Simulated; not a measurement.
**K3VS4 — electric field gradients**

The cell is a computed structure from the Materials Project (it need not be an observed phase), ions relaxed with PBE at fixed cell.

Space group Pnma (No. 62); a = 9.1511, b = 10.5830, c = 9.2085 Å.

```
site  Wyckoff  site symmetry       x       y       z
  K1       8d              1  0.0531  0.9550  0.2077
  K2       4c            .m.  0.1381  0.2500  0.4167
   V       4c            .m.  0.7833  0.7500  0.0144
 S17       8d              1  0.3317  0.0819  0.0510
 S18       4c            .m.  0.1975  0.2500  0.7520
 S22       4c            .m.  0.9997  0.2500  0.0798
```

One atom of each set is listed.

Method: Kohn–Sham DFT, LDA, plane waves and PAW, scalar-relativistic, 420 eV cutoff, Γ-centred 3×3×3 k-points, Fermi–Dirac smearing 0.02 eV.

Conventions: |V_zz| ≥ |V_yy| ≥ |V_xx|, η = (V_xx − V_yy)/V_zz, C_Q = eQV_zz/h. ν_Q = 3|C_Q|/[2I(2I − 1)].

K-39: I = 3/2, Q = 60.30 mb; V-51: I = 7/2, Q = -52.00 mb; ³³S: I = 3/2, Q = -69.40 mb. Nuclear quadrupole moments: year-2017 set (Pyykkö).

| site | atoms | first shell | C_Q (MHz) | η | ν_Q (MHz) |
| --- | --- | --- | --- | --- | --- |
| K1 | 8 | 7 S at 3.18–3.46 Å; also 1 K at 3.75 Å | 1.69 | 0.74 | 0.844 |
| K2 | 4 | 7 S at 3.14–3.73 Å; also 2 K at 3.75 Å, 2 S at 4.20 Å | 2.13 | 0.58 | 1.06 |
| V | 4 | 4 S at 2.15–2.17 Å | 0.817 | 0.75 | 0.058 |
| S17 | 8 | 1 V at 2.15 Å; also 3 K at 3.22–3.33 Å | -0.604 | 0.12 | 0.302 |
| S18 | 4 | 1 V at 2.16 Å; also 5 K at 3.14–3.18 Å | -1.89 | 0.69 | 0.946 |
| S22 | 4 | 1 V at 2.17 Å; also 1 K at 3.31 Å | 0.653 | 0.70 | 0.327 |

At S18 V_zz points along its bond to V (within 7°).

The largest force is 0.4 eV/Å, so the atoms aren't at the calculated equilibrium and relaxing them would move these values.

Time and hardware: the run behind this (32 atoms in its input) took 23 s on 4 threads of AMD EPYC 9R14 (Zen 4), with a peak memory of 3.3 GiB. Launch command: `dft run input.yaml --threads 4 --pin off --max-ram 8192MiB --backend cpu --events-out ev --progress --plain --runs-dir out`. The host was shared, and the program was a development build.
